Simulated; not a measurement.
Si3As polymorphs, one row open

These are results of DFT PBE, scalar-relativistic, plane waves, PAW, not measurements. Settings: cutoff 420 eV, Γ-centred meshes spaced at most about 0.3 Å⁻¹, and about 0.25 Å⁻¹ or finer for metals (2π included), Gaussian smearing. No spin polarisation.

These are static total energies at zero pressure. Rows are sorted by volume; energies count from the lowest form computed. Coordination counts Si atoms around As (those within 1.25 times the shortest such distance or 1.15 times the sum of covalent radii; a plus sign parts nearer from farther groups; the shortest distance is added where it is long for a bond). The table shows 7 of 9 forms computed.

| row | form | source | atoms | coordination | V (Å³/atom) | gap on mesh (eV) | ΔE (meV/atom) |
| --- | --- | --- | --- | --- | --- | --- | --- |
| 1 | BiF3 (D0_3) type, Fm-3m | invented | 4 | As 8+6 from 2.7 Å | 15.9 | 0 | 286 |
| 2 | P4/mmm | invented | 4 | As 10 from 2.8 Å | 15.9 | 0 | 243 |
| 3 | TiAl3 (D0_22) type, I4/mmm | invented | 4 | As 12 from 2.8 Å | 16.2 | 0 | 326 |
| 4 | Cu3Au (L1_2) type, Pm-3m | invented | 4 | As 12 from 2.8 Å | 16.2 | 0 | 325 |
| 5 | Im-3m | invented | 4 | As 6 | 17.1 | 0 | 0 |
| 6 | Pmmn | invented | 8 | As 6 | 17.2 | 0 | ? |
| 7 | Li3N type, P6/mmm | invented | 4 | As 2+6 | 22.6 | 0 | 825 |

The cell of row 6:

Space group Pmmn:1 (No. 59). a = 3.592 Å, b = 6.146 Å, c = 6.220 Å, α = 90.00°, β = 90.00°, γ = 90.00°
| atom | site | symmetry | x | y | z |
| --- | --- | --- | --- | --- | --- |
| Si | 4e | m.. | 0.5000 | 0.2439 | 0.7355 |
| Si | 2a | mm2 | 0.0000 | 0.0000 | 0.5821 |
| As | 2b | mm2 | 0.5000 | 0.0000 | 0.0820 |

Problem. How far above the lowest form does the open row lie?

Solution. 19 meV/atom, which puts it above row 5 and below row 2. Counting Si atoms around As, row 6 and the lowest form (row 5) both have As 6. Row 6 holds Si–Si nets (shortest 2.53 Å); in the lowest form (row 5) the shortest Si–Si distance is 2.58 Å, near bonding range too.

An observed structure of this formula, if there is one, may be missing.

The k mesh leaves some 4 meV/atom of noise in the energy of each metallic cell. In Im-3m, P4/mmm, Fm-3m, Pm-3m, I4/mmm and others an odd number of electrons in the primitive cell allows no gap without spin; a larger cell or a magnetic state could open one. Cells relaxed within their symmetry can be saddle points. Some structure types and database cells were kept out of the candidates from the start, so a known form may be missing.
